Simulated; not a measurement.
**Relaxation of GdBi in the PbO-type structure, step by step**

Computed with an electronic-structure code (plane waves, PAW, 420 eV cutoff): PBE+U (U_eff = 6 eV on Gd 4f), scalar-relativistic, collinear spin, 4×4×4 k-mesh, Gaussian smearing of 0.05 eV. The datasets are the program's generated set soft_2.

This is a trial structure: such lanthanide and actinide compounds mostly take the rock-salt structure.

```yaml
crystal:
  lattice:
    - [5.1466395643, 0.0, 0.0]
    - [0.0, 5.1466395643, 0.0]
    - [0.0, 0.0, 6.4851942508]
  atoms:
    - { symbol: Gd, position: [0.5, 0.0, 0.2368], spin: 7.88 }
    - { symbol: Gd, position: [0.0, 0.5, 0.7632], spin: 7.88 }
    - { symbol: Bi, position: [0.0, 0.0, 0.0] }
    - { symbol: Bi, position: [0.5, 0.5, 0.0] }
basis:
  ecutwfc: 420
  ecutrho_ratio: 4
kpoints:
  mp_grid: { grid: [4, 4, 4] }
hamiltonian:
  xc: pbe
  hubbard: { sites: [{ species: Gd, l: f, u_eff: 6.0 }] }
scf:
  occupations: { method: gaussian, width: 0.05 }
  lower_state_search: "off"
output:
  forces: true
  stress: true
  eigenvalues: true
  populations: true
magnetization:
  spin_polarized: true
relax:
  f_tol: 0.04
  max_steps: 40
  cell: { stress_tol: 0.4, fix: [volume] }
checkpoint:
  read: start.run
```

Launched as:
```sh
dft run input.yaml --threads 2 --pin off --max-ram 2662MiB --backend cpu --events-out ev --progress --plain --runs-dir out
```

Positions (Å) and forces (eV/Å) at the first step:

```xyz
4
Lattice="5.147 0.000 0.000 0.000 5.147 0.000 0.000 0.000 6.485" Properties=species:S:1:pos:R:3:forces:R:3 pbc="T T T"
Gd    2.573    0.000    1.536    0.000    0.000    0.950
Gd    0.000    2.573    4.949    0.000    0.000   -0.950
Bi    0.000    0.000    0.000    0.000    0.000    0.000
Bi    2.573    2.573    0.000    0.000    0.000    0.000
```

Q: Where does the relaxation end?

A: After 16 further evaluations the energy is 452.7 meV/atom lower and the largest force component 0.000 eV/Å; space group P4/nmm. The volume was held, and the pressure there is -5.5 GPa, so this isn't the equilibrium cell, whose volume is 29.8 against 42.9 Å³/atom here.
```xyz
4
Lattice="6.380 0.000 0.000 0.000 6.380 0.000 0.000 0.000 4.220" Properties=species:S:1:pos:R:3 pbc="T T T"
Gd    3.190    0.000    0.791
Gd    0.000    3.190    3.428
Bi    0.000    0.000    0.000
Bi    3.190    3.190    0.000
```

The course:

| step | E − E(end) (meV/atom) | largest force component (eV/Å) | P (GPa) | a (Å) | b (Å) | c (Å) | accepted |
| --- | --- | --- | --- | --- | --- | --- | --- |
| 1 | 452.69 | 0.950 | 4.50 | 5.147 | 5.147 | 6.485 | yes |
| 2 | 335.93 | 0.435 | 0.72 | 5.246 | 5.246 | 6.241 | yes |
| 3 | 270.97 | 0.024 | -1.50 | 5.380 | 5.380 | 5.935 | yes |
| 4 | 210.56 | 0.157 | -2.39 | 5.521 | 5.521 | 5.636 | yes |
| 5 | 152.42 | 0.270 | -3.32 | 5.668 | 5.668 | 5.347 | yes |
| 6 | 103.42 | 0.156 | -4.04 | 5.822 | 5.822 | 5.067 | yes |
| 7 | 77.50 | 0.214 | -5.26 | 5.984 | 5.984 | 4.797 | yes |
| 8 | 65.00 | 0.185 | -5.56 | 6.062 | 6.062 | 4.674 | yes |
| 9 | 57.47 | 0.068 | -5.20 | 6.098 | 6.098 | 4.620 | yes |
| 10 | 55.57 | 0.035 | -4.59 | 6.076 | 6.076 | 4.652 | yes |
| 11 | 55.05 | 0.014 | -4.00 | 6.058 | 6.058 | 4.680 | yes |
| 12 | 24.11 | 0.015 | -2.78 | 6.058 | 6.058 | 4.680 | yes |
| 13 | 11.62 | 0.004 | -3.81 | 6.161 | 6.161 | 4.526 | yes |
| 14 | 1.41 | 0.014 | -5.18 | 6.338 | 6.338 | 4.276 | yes |
| 15 | 2.17 | 0.020 | -5.94 | 6.457 | 6.457 | 4.120 | no |
| 16 | 0.41 | 0.000 | -5.51 | 6.380 | 6.380 | 4.220 | yes |
| 17 | 0.00 | 0.000 | -5.49 | 6.380 | 6.380 | 4.220 | yes |

Late in the path the plane-wave basis is renewed for the changed cell, which shifts energy and pressure at the same geometry (Pulay error), so rows before the renewal hold an offset.

The run read the state of its open shells from an earlier run, which isn't shown.

Step 11 in full:

```xyz
4
Lattice="6.058 0.000 0.000 0.000 6.058 0.000 0.000 0.000 4.680" Properties=species:S:1:pos:R:3:forces:R:3 pbc="T T T"
Gd    3.029    0.000    0.901    0.000    0.000    0.014
Gd    0.000    3.029    3.779    0.000    0.000   -0.014
Bi    0.000    0.000    0.000    0.000    0.000    0.000
Bi    3.029    3.029    0.000    0.000    0.000    0.000
```

Cost: 3.6 min on 2 threads of Arm Neoverse V2 (shared host), peak memory 0.75 GiB.

Scalar-relativistic only: spin–orbit splittings of the heavy atoms' levels are missing. Site moments are of spin, integrated over atomic spheres. The moments were started parallel, and the real magnetic order may be another. The k-mesh is coarse, so small energy differences aren't converged.
